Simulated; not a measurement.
**CaCu2Ge2: settings compared**

The input file (plane waves):

```yaml
crystal:
  lattice:
    - [0.0, 4.199211, 0.0]
    - [4.199211, 0.0, 0.0]
    - [2.099605, 2.099605, -5.299928]
  atoms:
    - { symbol: Cu, position: [0.75, 0.25, 0.5] }
    - { symbol: Cu, position: [0.25, 0.75, 0.5] }
    - { symbol: Ge, position: [0.389, 0.389, 0.222] }
    - { symbol: Ge, position: [0.611, 0.611, 0.778] }
    - { symbol: Ca, position: [0.0, 0.0, 0.0] }
  symmetry: { tolerance: 0.0003 }
kpoints:
  mp_grid: { grid: [5, 5, 5], shift: [0, 0, 0] }
magnetization:
  spin_polarized: false
scf:
  occupations: { method: fermi_dirac }
hamiltonian:
  pseudopotentials: { kind: paw }
  xc: pbe
basis:
  ecutwfc: 420
output:
  forces: true
  stress: true
  eigenvalues: true
```

Run with:

```bash
dft run input.yaml --threads 1 --pin off --max-ram 2560MiB --backend cpu --events-out ev --progress --plain --runs-dir out
```

Origin of the cell: a known structure type with other elements, at an estimated volume, so it need not be a known compound.

The smearing width isn't typed, so it takes its default of 0.1 eV.

Output of this run (shortened):

```
Pseudopotentials: kind: paw
Pseudopotential: Cu, paw, valence charge 19, recommended cutoff 420 eV (normal), Cu.paw
Pseudopotential: Ge, paw, valence charge 14, recommended cutoff 420 eV (normal), Ge.paw
Pseudopotential: Ca, paw, valence charge 10, recommended cutoff 420 eV (normal), Ca.paw
Functional definition: PBE
  exchange = pbe_x(kappa = kappa, mu = beta*pi^2/3)
  correlation = pbe_c(beta = beta)
Crystal: 5 atoms, lattice volume = 93.456 Å³
Basis set: ecut = 420 eV, 1805 PW (Γ), exchange–correlation on 60×60×90 points (8 copies of the dense FFT grid, shifted against one another)
Bands: 46, of which v1, the nominal top of the filled ones, is band 38 counted from 1 (37 counted from 0)
Symmetry: 16 space group operations
Space group: I4/mmm (ITA 139), of the structure as read, at distance tolerance 1.4e-3 Å
[… 7 lines left out …]
Initial density: superposition of atomic densities (neutral atoms: chi_scale 0, normalization atom), corrected by the library's trained network
Functional: x = pbe(κ = 0.804, μ = 0.219515), c = pbe(β = 0.066725)
SCF iter   1: F=—  HF=-23658.835621 eV  Δρ=1.89e-3  dr2=5.13e-3  defer=3
SCF iter   2: F=—  HF=-23658.835764 eV  Δρ=6.30e-4  dr2=2.24e-4  defer=5
SCF iter   3: F=—  HF=-23658.835782 eV  Δρ=3.20e-4  dr2=8.01e-5  defer=5
SCF iter   4: F=—  HF=-23658.835844 eV  Δρ=1.55e-4  dr2=1.82e-5  defer=5
SCF iter   5: F=—  HF=-23658.835850 eV  Δρ=2.79e-5  dr2=9.86e-7  defer=5
SCF iter   6: F=-23658.835850 eV  HF=-23658.835850 eV  Δρ=6.33e-6  dr2=3.59e-8
SCF 1 converged in 6 iterations: F = -23658.835850 eV  dr2 = 3.59e-8
SCF converged after 6 iterations
Free energy (F): -23658.835850 eV
Harris-Foulkes:  -23658.835850 eV  (|F-HF|=9.87e-9)
Internal energy: -23658.773718 eV  (E = F + TS)
E sigma→0 (E₀):  -23658.804784 eV
Entropy (-TS):   -0.062133 eV (-12.427 meV/atom)
Fermi energy:    10.625185 eV
--- Per-component energies (eV) ---
  E_band       = -1284.423901
  E_kinetic    = 1098.430022
  E_local      = -15940.530966  (includes V_loc(G=0)·N_el)
  E_nonlocal   = 1683.985001
  E_hartree    = 7002.871268
  E_xc         = -466.166197
  E_vxc        = -529.825978  (∫ρ·V_xc dr)
  E_paw        = -8228.136686  (= ΣΔE_a)
  E_vpaw       = -1602.227539  (= ΣTr[D̂ρ^β])
  E_aug_tail   = 0.000947  (compensation charges beyond the density's cutoff)
  E_ewald      = -8809.227106
  E_smearing   = -0.062133  (= −TS)
  Σ components = -23658.835850   (vs F -23658.835850, Δ=0.00e0)
--- Forces (eV/Å), atoms counted from 1 ---
  atom   1  Cu    -0.000000     0.000000    -0.000000
  atom   2  Cu     0.000000    -0.000000     0.000000
  atom   3  Ge    -0.000000    -0.000000    -1.664381
  atom   4  Ge     0.000000     0.000000     1.664381
  atom   5  Ca     0.000000     0.000000     0.000000
  max |Σ_I F_I| component: 0.0 eV/Å
--- Stress (GPa, compression-positive) ---
       -4.462165       0.000000       0.000000
        0.000000      -4.462165       0.000000
        0.000000       0.000000      -1.983236
  P = ⅓ Tr σ = -3.6359 GPa (-36.359 kbar)
```

The same input was run again with these changes:

1. `kpoints.mp_grid.grid` [5, 5, 5] → [3, 3, 3]; `kpoints.mp_grid.shift` [0, 0, 0] → [0.5, 0.5, 0.5]; `hamiltonian.dispersion` default → d3bjatm
2. `magnetization` { spin_polarized: false } → { spin_polarized: true } (starts: small); typed moments: Cu1 0.2, Cu2 0.2, Ge3 0.2, Ge4 0.2, Ca5 0.2
3. `scf.initial_density.chi_scale` default → 0.1; `hamiltonian.dispersion` default → d3bj
4. `kpoints.mp_grid.shift` [0, 0, 0] → [0.5, 0.5, 0.5]

| run | end | SCF iterations | P (GPa) | max force component (eV/Å) | moment (μB) | ΔE(σ→0) (meV/atom) |
| --- | --- | --- | --- | --- | --- | --- |
| base | converged | 6 | -3.64 | 1.664 | – | 0 |
| 1 | converged | 7 | -6.30 | 1.396 | – | – |
| 2 | converged | 16 | -3.64 | 1.664 | 0.00 | 0.00 |
| 3 | converged | 12 | -7.03 | 1.662 | – | – |
| 4 | converged | 8 | -3.50 | 1.719 | – | -8.65 |

Energies are compared only where functional, datasets, charge and starting cell are the same.

Not properties of the system: run 1 (too coarse or loose: `kpoints.mp_grid.grid` = [3, 3, 3]).

Caveats of the base run: no moments, though an odd count or open d shells may carry them; the k mesh is coarse if the cell is a metal.

Run 1: the k mesh keeps only part of the crystal's symmetry.
Run 2: a starting moment was lost.
Run 4: the k mesh keeps only part of the crystal's symmetry.

Time of the base run: 4.5 s on 1 thread of Arm Neoverse V1, on a shared host, peak memory 0.39 GiB, from the program's own first density.
